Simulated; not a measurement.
Level of theory: DFT PBE, scalar-relativistic, plane waves, PAW. Several structures of Zr₂Cl were relaxed, and the powder pattern of one of them was computed from 10° to 70° in 2θ (λ = 1.5406 Å; lines under 1 % are left out).

Cu Kα1 powder pattern (kinematic, no thermal factors).
```
2θ (°)  relative intensity
 13.61                   6
 27.42                  17
 31.22                  11
 31.99                  53
 34.20                  25
 37.63                 100
 41.65                  20
 42.02                  33
 52.96                   4
 55.56                  31
 57.49                   1
 59.26                  22
 63.05                  10
 65.12                   1
 65.56                   7
 66.88                   3
 69.05                  16
```

Question: Which structure gives it?
A.

Space group R-3m:H (No. 166). a = 3.341 Å, b = 3.341 Å, c = 45.564 Å, α = 90.00°, β = 90.00°, γ = 120.00°
```json
{"atom": "Zr", "site": "6c", "symmetry": "3m", "x": "0.3333", "y": "0.6667", "z": "0.7493"}
{"atom": "Zr", "site": "6c", "symmetry": "3m", "x": "0.6667", "y": "0.3333", "z": "0.6948"}
{"atom": "Cl", "site": "6c", "symmetry": "3m", "x": "0.0000", "y": "0.0000", "z": "0.7884"}
```

B.

Space group Pmma (No. 51). a = 3.149 Å, b = 6.047 Å, c = 10.597 Å, α = 90.00°, β = 90.00°, γ = 90.00°
```csv
atom,site,symmetry,x,y,z
Zr,4k,m..,0.2500,0.2471,0.1194
Cl,2f,mm2,0.2500,0.5000,0.3099
```

C.

Space group P-3m1 (No. 164). a = 3.341 Å, b = 3.341 Å, c = 15.212 Å, α = 90.00°, β = 90.00°, γ = 120.00°
```csv
atom,site,symmetry,x,y,z
Zr,2c,3m.,0.0000,0.0000,0.7524
Zr,2d,3m.,0.3333,0.6667,0.0843
Cl,2d,3m.,0.3333,0.6667,0.6354
```

D.

Space group P6_3/mmc (No. 194). a = 3.306 Å, b = 3.306 Å, c = 13.001 Å, α = 90.00°, β = 90.00°, γ = 120.00°
| atom | site | symmetry | x | y | z |
| --- | --- | --- | --- | --- | --- |
| Zr | 4f | 3m. | 0.3333 | 0.6667 | 0.4037 |
| Cl | 2b | -6m2 | 0.0000 | 0.0000 | 0.2500 |

Answer: D. Its strongest line, at 2θ = 37.63°, has d = λ/(2 sin θ) = 2.389 Å and is the (1 0 3) reflection of the conventional P6_3/mmc cell with a = 3.306 Å, c = 13.001 Å. The others have their strongest lines at 33.9° (A); 44.9° (B); 33.1° (C).

The cells needn't be stable.
